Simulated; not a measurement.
Method: DFT PBE, scalar-relativistic, plane waves, PAW. All cells share a 420 eV cutoff and Γ-centred k meshes spaced about 0.3 Å⁻¹ or finer (0.25 for metals, 2π included). No spin polarisation.

Relaxed structures of In3TeMo3, with energies over the first row. Coordination counts In or Mo atoms around Te (for each partner element, those within 1.25 times its shortest distance or 1.15 times the sum of covalent radii, where it is the nearest in units of that sum or under 1.3; a plus sign parts groups by distance over the sum of covalent radii).

```tsv
#	form	sites	V (Å³/atom)	coordination	ΔE (meV/atom)
1	R3m	In 9b; Te 3a; Mo 9b	20.0	Te 9+3	0
2	R-3m	In 6c, 3a; Te 3b; Mo 9d	21.1	Te 8	36
```

A further structure, relaxed alike:

```cif
data_structure
_symmetry_space_group_name_H-M 'P6_3/m'
_symmetry_Int_Tables_number 176
_cell_length_a 9.1526
_cell_length_b 9.1526
_cell_length_c 4.5060
_cell_angle_alpha 90.000
_cell_angle_beta 90.000
_cell_angle_gamma 120.000
_cell_volume 326.89
loop_
_atom_site_label
_atom_site_type_symbol
_atom_site_symmetry_multiplicity
_atom_site_Wyckoff_symbol
_atom_site_fract_x
_atom_site_fract_y
_atom_site_fract_z
_atom_site_occupancy
In1 In 6 h 0.37418 0.97389 0.25000 1
Te1 Te 2 d 0.33333 0.66667 0.75000 1
Mo1 Mo 6 h 0.83875 0.00457 0.25000 1
```

**Question.** Where does it fall in the ranking, and at what energy?

**Answer.** It is the lowest, 85 meV/atom below row 1, with space group P6_3/m (No. 176) and 23.3 Å³/atom. Counting In or Mo atoms around Te, this cell has Te 3+6 and row 1 has Te 9+3. Around In lie 1 Te at 3.03 Å, 4 Mo at 3.04–3.14 Å, 2 In at 3.08 Å and 2 Te at 3.47 Å; around Te lie 3 In at 3.03 Å and 6 In at 3.47 Å; Mo has 6 Mo at 2.59–2.71 Å and 4 In at 3.04–3.14 Å.

Even the lowest cell shown lies +0.36 eV/atom against the elements' standard structures at this level. Spin–orbit coupling, which can matter for Te, is left out. A magnetic state wasn't ruled out in cells without spin, among them R3m. Trial moments fell under 0.15 μB along the way in P6_3/m and R-3m; another start might hold them. Cells relaxed within their symmetry can be saddle points. Some candidate types were left out of the draw beforehand, so a known form may be missing.

Wall-clock times with 7 to 14 atoms in the input, where recorded: PBE single point (3 runs), 25 s to 1.8 min each on one thread; PBE cell relaxation (3 runs), 75 s to 2.2 min each on 1 to 4 threads. They ran on Arm Neoverse V2. Launch command of the longest: `dft run input.yaml --threads 1 --pin off --max-ram 2560MiB --backend cpu --events-out ev --progress --plain --runs-dir out`. Each time covers all that its run computed. The hosts were shared, and the program was a development build.
